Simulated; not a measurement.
Where the states of AlP lie

```cif
data_structure
_symmetry_space_group_name_H-M 'P6_3mc'
_symmetry_Int_Tables_number 186
_cell_length_a 3.8872
_cell_length_b 3.8872
_cell_length_c 6.3811
_cell_angle_alpha 90.000
_cell_angle_beta 90.000
_cell_angle_gamma 120.000
_cell_volume 83.50
loop_
_atom_site_label
_atom_site_type_symbol
_atom_site_symmetry_multiplicity
_atom_site_Wyckoff_symbol
_atom_site_fract_x
_atom_site_fract_y
_atom_site_fract_z
_atom_site_occupancy
Al1 Al 2 b 0.33333 0.66667 0.00056 1
P1 P 2 b 0.33333 0.66667 0.37544 1
```

The runs use the primitive cell with vectors (3.887, 0.000, 0.000), (-1.944, 3.366, 0.000), (0.000, 0.000, 6.381) Å, to which the k mesh refers.

The structure comes from a relaxation in the same program, started in the wurtzite type, and has space group P6_3mc. Whether it is a known phase or the ground state wasn't checked.

Method: DFT, PBE, all-electron LAPW, scalar-relativistic.

Numerical set-up: a Γ-centred 10×10×6 k mesh, Fermi–Dirac smearing of 0.03 eV, basis error target 1 meV/atom, no spin polarisation.

Question: Which of the resolved shells contributes most in the top eV of the valence band?

Answer: P 3p, with 82 % of all states there; Al 3p follows with 16 %.

Question: Tabulate the density of states.

Answer: States per eV and cell, averaged over 0.4 eV, from -5.4 to 2.8 eV, with energies (bin centres) from the valence-band top; empty bins are left out. The partial columns, the largest 4 alone, are projections on Löwdin-orthogonalised atomic shells (those that the program's projection atoms carry: the occupied ones and, for some elements, an empty d or f shell; other empty shells have no column), summed over atoms of an element. Weights on diffuse s and p shells depend on that basis and aren't pure angular character.
```csv
E (eV),total,P 3p,Al 3p,Al 3s,P 3s
-5.3,1.84,1.00,0.18,0.63,0.03
-4.9,3.09,1.66,0.26,1.04,0.10
-4.5,1.73,0.95,0.17,0.47,0.12
-4.1,1.07,0.60,0.13,0.23,0.10
-3.7,1.02,0.58,0.22,0.14,0.08
-3.3,1.99,1.17,0.56,0.16,0.07
-2.9,1.89,1.16,0.53,0.13,0.07
-2.5,2.41,1.53,0.68,0.12,0.05
-2.1,2.94,1.95,0.81,0.11,0.05
-1.7,3.34,2.31,0.87,0.09,0.04
-1.3,4.31,3.14,1.03,0.07,0.03
-0.9,2.75,2.12,0.55,0.03,0.02
-0.5,1.29,1.06,0.19,0.01,0.00
-0.1,0.32,0.29,0.03,0.00,0.00
1.9,0.01,0.00,0.00,0.00,0.00
2.3,0.71,0.06,0.28,0.15,0.10
2.7,2.06,0.26,0.86,0.35,0.24
```

Timing: the run behind this (4 atoms in its input) needed 30 s (wall time) on one thread (processor not recorded). The command was `dft run input.yaml --threads 1 --pin off --max-ram 3072MiB --backend cpu --events-out ev --progress --plain --runs-dir out`. The program was a development build.
